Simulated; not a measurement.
**Polymorphs of PrBOs4**

All numbers below come from DFT PBE, scalar-relativistic, plane waves, PAW, and for the lanthanide a 4f-in-core norm-conserving potential. Settings: cutoff 660 eV, Γ-centred meshes spaced at most about 0.3 Å⁻¹, and about 0.25 Å⁻¹ or finer for metals (2π included), Gaussian smearing. Spin is collinear in cells that carry moments; the others ran without spin or lost their moments.

Formation energies are uncorrected and refer to the elements' standard structures at the same level.

These are static total energies at zero pressure. Only the structures computed here compete, so a lower one can exist. Spin–orbit coupling, which can matter for Os, is left out. The magnetic state reached may not be the lowest.

Invented guesses were relaxed alike, and ends that match in structure, energy and magnetic state were merged. ΔE counts from the first row. Coordination counts Os or Pr atoms around B (for each partner element, those within 1.25 times its shortest distance or 1.15 times the sum of covalent radii, where it is the nearest in units of that sum or under 1.3). The ends were matched against large subsets of the Crystallography Open Database and the Materials Project, so a missing match doesn't prove that a structure is unreported.

```
#           reached from  type and space group  atoms  Å³/atom  coordination  ΔE (meV/atom)  gap on mesh (eV)           moments  in databases
1  Na4TeSe type (P4/mmm)      P4/mmm (No. 123)      6     17.9           B 8              0              0.00              none      no match
2   NdCu4Ag type (F-43m)       F-43m (No. 216)      6     17.3           B 4            419              0.00              none      no match
3            random cell      P6/mmm (No. 191)      6     30.8           B 2           2466              0.00  parallel, 0.9 μB      no match
```

The lowest: Space group P4/mmm (No. 123), tetragonal, a = 3.741 Å, c = 7.685 Å. Pr has 8 Os at 3.18 Å and 4 Pr at 3.74 Å; around B lie 8 Os at 2.26 Å; Os has 2 B at 2.26 Å, 5 Os at 2.53–2.65 Å and 2 Pr at 3.18 Å. Its energy over the elements is +0.58 eV/atom. A positive value: parting into the elements would lower its energy. An observed structure of this formula, if there is one, may be missing.

```cif
data_structure
_symmetry_space_group_name_H-M 'P4/mmm'
_symmetry_Int_Tables_number 123
_cell_length_a 3.7413
_cell_length_b 3.7413
_cell_length_c 7.6848
_cell_angle_alpha 90.000
_cell_angle_beta 90.000
_cell_angle_gamma 90.000
_cell_volume 107.57
loop_
_atom_site_label
_atom_site_type_symbol
_atom_site_symmetry_multiplicity
_atom_site_Wyckoff_symbol
_atom_site_fract_x
_atom_site_fract_y
_atom_site_fract_z
_atom_site_occupancy
Pr1 Pr 1 d 0.50000 0.50000 0.50000 1
B1 B 1 a 0.00000 0.00000 0.00000 1
Os1 Os 4 i 0.50000 0.00000 0.83525 1
```

The second: Space group F-43m (No. 216), cubic, a = 7.459 Å. Around Pr lie 12 Os at 3.09 Å and 4 B at 3.23 Å; B is surrounded by 12 Os at 3.09 Å and 4 Pr at 3.23 Å; Os is surrounded by 6 Os at 2.61–2.66 Å, 3 B at 3.09 Å and 3 Pr at 3.09 Å. The shortest distance is 2.26 Å (B–Os) in the first and 2.61 Å (Os–Os) in the second. Cells relaxed within their symmetry can be saddle points. Some types were kept out of the candidates beforehand, so the set may lack a known form.

The lanthanide is trivalent by construction, without f bands, f moments or other valences. The reference runs of the other elements, and any phases without the lanthanide, used 420 eV, which shifts energies against them by under 10 meV/atom. The lanthanide's reference is the lowest of its hcp, dhcp and fcc cells.
